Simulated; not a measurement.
Method: DFT PBE, scalar-relativistic, plane waves, PAW. Settings: cutoff 420 eV, Γ-centred meshes spaced at most about 0.3 Å⁻¹, and about 0.25 Å⁻¹ or finer for metals (2π included), Gaussian smearing. No spin polarisation.

Each guess is relaxed in cell and atoms at zero pressure, on a coarse mesh first where it starts far from rest and then on a converged one. The steps can't lower the symmetry of the start, but it can rise. Energies are static (0 K, no zero-point motion).

Two unrelaxed guesses for MgCdSeS2:

A.

Space group Immm (No. 71). a = 4.906 Å, b = 6.014 Å, c = 9.227 Å, α = 90.00°, β = 90.00°, γ = 90.00°
```tsv
atom	site	symmetry	x	y	z
Mg	2b	mmm	0.5000	0.0000	0.0000
Cd	2c	mmm	0.5000	0.5000	0.0000
Se	2a	mmm	0.0000	0.0000	0.0000
S	4i	mm2	0.0000	0.0000	0.7826
```

B.

Space group Cmmm (No. 65). a = 6.789 Å, b = 7.979 Å, c = 5.149 Å, α = 90.00°, β = 90.00°, γ = 90.00°
```csv
atom,site,symmetry,x,y,z
Mg,2a,mmm,0.0000,0.0000,0.0000
Cd,2b,mmm,0.5000,0.0000,0.0000
Se,2c,mmm,0.5000,0.0000,0.5000
S,4j,m2m,0.5000,0.8061,0.5000
```

Question: Which guess leads to the lower structure, and by how much?

Answer: B ends lower, by 153 meV/atom. A: Immm at 27.2 Å³/atom → Immm at 29.3 Å³/atom; B: Cmmm at 27.9 Å³/atom → Cmmm at 58.5 Å³/atom. Counting S or Se atoms around Cd and Mg (for each partner element, those within 1.25 times its shortest distance or 1.15 times the sum of covalent radii, where it is the nearest in units of that sum or under 1.3), the end of A has Mg 2, Cd 2 and the end of B has Mg 4, Cd 2. The end of B holds S–S pairs (shortest 2.25 Å); in the end of A the shortest S–S distance is 3.96 Å. End of A. Conventional cell: a = 5.062 Å, b = 6.083 Å, c = 9.518 Å. Mg is surrounded by 2 Se at 2.53 Å and 2 Cd at 3.04 Å; Cd is surrounded by 2 S at 2.33 Å and 2 Mg at 3.04 Å; Se has 2 S at 2.43 Å and 2 Mg at 2.53 Å; around S lie 1 Cd at 2.33 Å and 1 Se at 2.43 Å. End of B. Conventional cell: a = 9.674 Å, b = 13.159 Å, c = 4.593 Å. Mg is surrounded by 4 S at 2.56 Å; Cd is surrounded by 2 Se at 2.30 Å; Se has 2 Cd at 2.30 Å; S is surrounded by 1 S at 2.25 Å and 2 Mg at 2.56 Å.

Ends held by symmetry can be saddle points. Neither end is the lowest form computed: that has space group P4/nmm (No. 129) and lies 0.66 eV/atom below the better end. Weakly bound directions are ill-defined at this level, which has no dispersion term (Cmmm), and this can change margins and order among such cells. Some types were kept out of the candidates beforehand, so the set may lack a known form.
